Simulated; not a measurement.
# PtSeTe: the band gap up the ladder of functionals

The task here is to estimate one member of a computed series from the others.

Code: an electronic-structure code. PAW datasets, plane waves. These are computed values for a spin-unpolarised cell that may be hypothetical; none is a measurement.

## The structure to begin with

The cell was relaxed beforehand with r2SCAN.

In-plane lattice: a = 3.850 Å, b = 3.850 Å, γ = 120.0°; thickness between the outer nuclei 2.71 Å. Pt has 3 Se at 2.58 Å and 3 Te at 2.63 Å; Se has 3 Pt at 2.58 Å; Te has 3 Pt at 2.63 Å.

As a file:

```xyz
3
Lattice="3.8502 0.0000 0.0000 -1.9251 3.3344 0.0000 0.0000 0.0000 30.2943" Properties=species:S:1:pos:R:3 pbc="T T F"
Pt    0.0000    0.0000    9.0365
Se    0.0000    2.2229   10.3385
Te    1.9251    1.1115    7.6250
```
The sheet repeats along a and b alone.

Set-up of the first run:

input.yaml reads:

```yaml
crystal:
  lattice:
    - [3.8502019614, 0.0, 0.0]
    - [-1.9251009807, 3.3343727083, 0.0]
    - [0.0, 0.0, 30.294325408]
  atoms:
    - { symbol: Pt, position: [0.0, 0.0, 0.2982887282] }
    - { symbol: Se, position: [0.3333333333, 0.6666666667, 0.3412686452] }
    - { symbol: Te, position: [0.6666666667, 0.3333333333, 0.2516986502] }
  periodic: [true, true, false]
kpoints:
  mp_grid: { grid: [12, 12, 1] }
  band_path:
    path:
      - [0, 0, 0]
      - [0.5, 0, 0]
      - [0.3333333333333, 0.3333333333333, 0]
      - [0, 0, 0]
    npoints: 10
hamiltonian:
  xc: pbe
scf:
  occupations: { method: fermi_dirac, width: 0.02 }
  n_extra_bands: 4
output:
  forces: true
  stress: true
  eigenvalues: true
```

On the command line:

```
$ dft run input.yaml --threads 2 --pin off --max-ram 20275MiB --backend cpu --events-out ev --progress --plain --runs-dir out
```

Steps of the session up to this table: PBE bands along the symmetry lines; r2SCAN; HSE06 at the same geometry; Single point with PBE+SOC; PBE0; Single point with LDA; HSE06+SOC at the same geometry; LC-ωPBE at the same geometry; r2SCANh.

One table of the session follows, with a row left open; its other results are not shown here.

```
    level  gap (eV)
      PBE      1.00
   r2SCAN      1.16
    HSE06         ?
  PBE+SOC      0.71
     PBE0      2.12
      LDA      0.96
HSE06+SOC      1.17
  LC-ωPBE      5.54
  r2SCANh      1.57
```

Estimate the missing values for HSE06.

**Answer.** gap (eV): 1.48. In the column «gap (eV)» it lies between HSE06+SOC (1.17) and r2SCANh (1.57).

Meshes: PBE 12×12×1, r2SCAN 12×12×1, HSE06 6×6×1, PBE+SOC 12×12×1, PBE0 6×6×1, LDA 12×12×1, HSE06+SOC 6×6×1, LC-ωPBE 6×6×1, r2SCANh 6×6×1.

What this shows: PBE+SOC gives the least gap, 0.71 eV, and LC-ωPBE the largest, 5.54 eV. PBE reaches 68 % of the HSE06 value, and r2SCAN 78 %. PBE0 lies 0.64 eV above HSE06, which differs from it by screening the long-range exchange.

To keep in mind: Warnings in the runs' records: stress scf threshold loose, stress exchange threshold loose, xc potential rough in thin density.

Time and hardware: 9 timed runs behind this (inputs of 3 atoms) took 5.7 to 64 s of wall time each (median 34 s), on 2 threads of AMD EPYC 7R13 (Zen 3), plus one NVIDIA H100 GPU for 6 of the runs. Among them: LDA single point, 12 s on 2 threads; PBE band structure, 13 s on 2 threads; r2SCAN single point, 23 s on 2 threads; PBE0 single point, 37 s on one NVIDIA H100 GPU, with 2 threads; LC-wPBE single point, 39 s on one NVIDIA H100 GPU, with 2 threads; r2SCANh single point, 64 s on one NVIDIA H100 GPU, with 2 threads. The times give a sense of scale, and aren't a controlled comparison. The hosts were shared with other jobs. The program was a development build.
